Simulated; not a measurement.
BeI₂ in the CdCl2 structure (r2SCAN+rVV10 geometry), in the program:

```
Be I
1.0
     1.91696    1.10676    6.67558
    -1.91696    1.10676    6.67558
     0.00000   -2.21352    6.67558
Be I
1 2
Direct
  0.00000 0.00000 0.00000
  0.25770 0.25770 0.25770
  0.74230 0.74230 0.74230
```

G0W0@PBE with 319 empty bands, a screening cutoff of 140 eV and a 4×4×4 mesh (PAW, contour deformation) gives 3.418 eV over the mesh points, from a PBE gap of 2.270 eV; it sums over 337 bands with 325 plane waves in the screening and a wave cutoff of 420 eV. G0W0 values are finite-basis, finite-mesh values. No spin polarisation and no zero-point or thermal motion; the cell was built from a prototype and may be hypothetical.

(1) Estimate the gap with empty bands 587, screening cutoff 210 eV.

(2) Estimate the gap with frequency model Godby-Needs pole.

(3) Estimate the gap with starting point LDA.

Results:

(1) 3.489 eV (+0.071 eV), from a Kohn-Sham gap of 2.270 eV.

(2) 3.409 eV (-0.009 eV), from a Kohn-Sham gap of 2.270 eV.

(3) 3.335 eV (-0.083 eV), from a Kohn-Sham gap of 2.222 eV.

No spin-orbit coupling is included; it can move band edges with weight on the heavy atoms by tenths of an eV.

Timing: 4 timed runs behind this (inputs of 3 atoms) needed 4.5 to 17 min of wall time each, on 2 threads of Arm Neoverse V1. Launch command: `dft run input.yaml --threads 2 --pin off --max-ram 3686MiB --backend cpu --events-out ev --progress --plain --runs-dir out`. The hosts were shared, so the times are rough. The program was a development build.
